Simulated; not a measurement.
Theory: DFT PBE, scalar-relativistic, plane waves, PAW. Cutoff 420 eV, Γ-centred meshes of about 0.25 Å⁻¹ or finer for metals and 0.3 Å⁻¹ for insulators (2π included), Gaussian smearing. No spin polarisation.

All energies are static (0 K, no zero-point motion).

Two relaxed structures of ZnCd₂Te₃:

A. Space group Imm2 (No. 44), orthorhombic, a = 4.564 Å, b = 13.725 Å, c = 6.481 Å. Zn is surrounded by 4 Te at 2.68–2.71 Å; Cd is surrounded by 4 Te at 2.85–2.86 Å; Te on a site of symmetry mm2 has 2 Zn at 2.71 Å and 2 Cd at 2.86 Å; Te on a site of symmetry m is surrounded by 1 Zn at 2.68 Å and 3 Cd at 2.85–2.86 Å.

B. Space group I-4m2 (No. 119), tetragonal, a = 4.565 Å, c = 19.511 Å. Zn has 4 Te at 2.71 Å; around Cd lie 4 Te at 2.85 Å; around Te on a site of symmetry 2mm lie 2 Zn at 2.71 Å and 2 Cd at 2.85 Å; around Te on a site of symmetry -4m2 lie 4 Cd at 2.85 Å.

Task: Which is lower in energy, and by how much?

Result: A is lower, by 4 meV/atom. A has Zn and Cd ordered on zinc blende sites, space group Imm2 (No. 44), 33.8 Å³/atom and a gap of 0.67 eV on its mesh; B has Zn and Cd ordered on zinc blende sites, space group I-4m2 (No. 119), 33.9 Å³/atom and a gap of 0.66 eV. Both come from trial cells of a structure search.

Spin–orbit coupling, which can matter for Te, is left out. Kohn–Sham gaps at this level usually fall short of measured ones. The missing spin–orbit coupling can work the other way here. With atoms moved at random, A came back. B had no clear such test and can be a saddle point.

Of two of the runs behind this (PBE cell relaxation; inputs of 6 atoms), the shorter took 5 min of wall time and the longer 8.9 min, on one thread of Arm Neoverse V2. Launch command: `dft run input.yaml --threads 1 --pin off --max-ram 2560MiB --backend cpu --events-out ev --progress --plain --runs-dir out`. The hosts were shared, so the times are rough. The program was a development build.
